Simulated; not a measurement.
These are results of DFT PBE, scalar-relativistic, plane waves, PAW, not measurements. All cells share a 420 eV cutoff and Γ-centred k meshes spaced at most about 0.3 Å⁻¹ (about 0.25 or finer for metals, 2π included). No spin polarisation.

Temperature and zero-point effects are left out.

Task: Which of these relaxed structures of SrAl2O5 is the lowest in energy?
A. Space group Cmcm (No. 63), orthorhombic, a = 3.828 Å, b = 10.771 Å, c = 10.526 Å. Around Sr lie 6 O at 2.44–2.52 Å and 4 Al at 3.28 Å; Al has 3 O at 1.84 Å, 2 O at 1.95 Å, 1 O at 2.72 Å, 2 Al at 2.89 Å and 2 Sr at 3.28 Å; around O on a site of symmetry m lie 1 O at 1.48 Å, 1 Al at 1.84 Å and 1 Sr at 2.47 Å; around O on a second site of symmetry m lie 1 Al at 1.84 Å, 2 Al at 1.95 Å, 2 O at 2.45 Å and 1 Sr at 2.52 Å; 1 more site not described.
B. Space group Imm2 (No. 44), orthorhombic, a = 4.441 Å, b = 9.293 Å, c = 4.958 Å. Sr is surrounded by 4 O at 2.54 Å, 2 O at 2.71 Å, 2 Al at 2.99 Å and 4 O at 3.21 Å; around Al lie 5 O at 1.79–1.87 Å and 1 Sr at 2.99 Å; around O on a site of symmetry mm2 lie 2 Al at 1.79 Å and 2 Sr at 2.71 Å; O on a site of symmetry 1 is surrounded by 2 Al at 1.84–1.87 Å, 2 O at 2.21–2.23 Å, 1 Sr at 2.54 Å, 2 O at 2.64 Å, 2 O at 3.01–3.02 Å and 1 Sr at 3.21 Å.
C. Space group Pmmn (No. 59), orthorhombic, a = 3.513 Å, b = 10.658 Å, c = 5.903 Å. Sr is surrounded by 6 O at 2.40–2.54 Å, 2 O at 2.83 Å and 4 Al at 3.46 Å; Al has 5 O at 1.80–1.91 Å, 2 Al at 2.83 Å, 1 O at 2.87 Å, 1 Al at 3.11 Å and 2 Sr at 3.46 Å; around O on a site of symmetry m lie 1 O at 1.51 Å, 1 Al at 1.88 Å and 2 Sr at 2.54 Å; O on a site of symmetry mm2 has 2 Al at 1.80 Å and 2 Sr at 2.40 Å; 1 more site not described.

Result: C. The next of these, A, lies 117 meV/atom higher. Counting O atoms around Al and Sr (those within 1.25 times the shortest such distance or 1.15 times the sum of covalent radii, 1.27 where that leaves under three; a plus sign parts nearer from farther groups): C has Sr 6+2, Al 5; A has Sr 6, Al 5; B has Sr 6, Al 5. C holds O–O pairs (shortest 1.51 Å, as in peroxide); A holds O–O pairs (shortest 1.48 Å, as in peroxide) (bonds between like non-metal atoms; other contacts aren't counted). All come from invented guesses.

A magnetic state wasn't ruled out in cells without spin, among them Imm2. Cells relaxed within their symmetry can be saddle points. Some structure types and database cells were kept out of the candidates from the start, so a known form may be missing.
